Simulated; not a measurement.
W, hcp: geometry optimisation

Computed with an electronic-structure code, DFT, revPBE, plane waves (420 eV) with PAW, scalar-relativistic. The PAW files were generated under PBE, with cores re-solved for the functional.

k-point mesh 13×13×7, Fermi-Dirac smearing 0.1 eV, no spin polarisation. Cell and atoms relax.

Starting structure:

```
W
1.0
     2.81941    0.00000    0.00000
    -1.40970    2.44168    0.00000
     0.00000    0.00000    4.60409
W
2
Direct
  0.33333 0.66667 0.25000
  0.66667 0.33333 0.75000
```

What cell does the relaxation end in?

P6_3/mmc with a = 2.785 Å, c = 4.967 Å (c/a = 1.783); 16.68 Å³ per atom against 15.85 at the start (5.3 %).

How much energy does the relaxation gain?

91.3 meV per atom.

The revPBE relaxation behind this (2 atoms in its input) needed 9.1 s of wall time on 2 threads of Arm Neoverse V1. The host was shared, so the time is rough. The program was a development build.
